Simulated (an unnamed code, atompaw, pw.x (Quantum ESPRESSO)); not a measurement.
**Equation-of-state test of one PAW (atompaw) potential (rubidium)**

```
Element                 : rubidium
Generator               : atompaw 4.2.0.5
Type                    : PAW
Functional              : LDA (PW92)
Relativity              : scalar-relativistic
Frozen core             : [Ar] 3d10 4s2
Valence charge          : 7
Reference configuration : 4p6 5s1 5p0
Partial waves           : 5s (bound): rc 3.00 bohr; 5s channel at 3.85 Ry: rc 3.00 bohr; 4p (bound): rc 2.25 bohr; 5p (bound, empty): rc 2.70 bohr; 4d channel at 0.45 Ry: rc 3.00 bohr; 4d channel at 1.75 Ry: rc 3.00 bohr
Local potential         : bessel scheme, radius 2.20 bohr
Core correction         : smooth core density matched at 2.35 bohr
Augmentation charge     : sinc compensation charge, radius 2.45 bohr; PAW radius 3.00 bohr; waves and projectors: custom polynom2 7 10 vanderbiltortho
```

Atomic tests: cutoffs needed: 15 Ry and 25 Ry (the cutoffs (Ry, on a coarse ladder) from which the occupation-weighted sum of valence levels, in a spherical-Bessel basis at the reference potential, stays within 10 and 1 mRy of its value at 400 Ry); ghost test: no extra level below or beside the all-electron valence levels (s, p, d, f tested) (spherical-Bessel basis up to 400 Ry, 20 bohr box); lowest eigenvalue of the overlap operator: 0.37 (p channel).

Crystal test: fcc Rb in pw.x 7.5, no spin, 9³ k-points, Fermi–Dirac smearing 0.01 Ry, cutoffs 40/400 Ry. The reference is all-electron LAPW (unnamed code) with the same functional, mesh and smearing; V0 and B0 come from Birch–Murnaghan fits to the pressures at five volumes. Errors are pseudo minus all-electron; Δ is the rms difference of the E(V) curves that follow from these fits, minima aligned, over ±6 % about the mean V0. Mesh and smearing are coarse, so the numbers serve the comparison and aren't converged zero-temperature values; the lattice is a test structure that the element need not adopt.

```json
{"V (Å³/atom)": "74.322", "P all-electron (GPa)": "0.18", "P pseudo (GPa)": "0.18"}
{"V (Å³/atom)": "76.278", "P all-electron (GPa)": "0.08", "P pseudo (GPa)": "0.08"}
{"V (Å³/atom)": "78.234", "P all-electron (GPa)": "-0.01", "P pseudo (GPa)": "-0.02"}
{"V (Å³/atom)": "80.190", "P all-electron (GPa)": "-0.09", "P pseudo (GPa)": "-0.10"}
{"V (Å³/atom)": "82.146", "P all-electron (GPa)": "-0.16", "P pseudo (GPa)": "-0.18"}
```

All-electron: a0 = 6.782 Å (V0 = 77.97 Å³/atom), B0 = 3.5 GPa.

Pseudopotential: mean pressure error (GPa): -0.01; a0 (Å): 6.777; a0 error (%): -0.06; B0 error (%): +2.9; Δ (meV/atom): 0.1.

Task: At the middle volume, how do free energy and pressure move when the wave cutoff is lowered (ecutrho held at 400 Ry)?

Result:

```json
{"cutoff (Ry)": "18", "shift of F (meV/atom)": "+65.3", "shift of P (GPa)": "-0.55"}
{"cutoff (Ry)": "24", "shift of F (meV/atom)": "+3.0", "shift of P (GPa)": "-0.05"}
{"cutoff (Ry)": "32", "shift of F (meV/atom)": "+0.7", "shift of P (GPa)": "-0.01"}
```

The 8 pw.x runs together took about 3.9 min on one core of a shared server CPU.
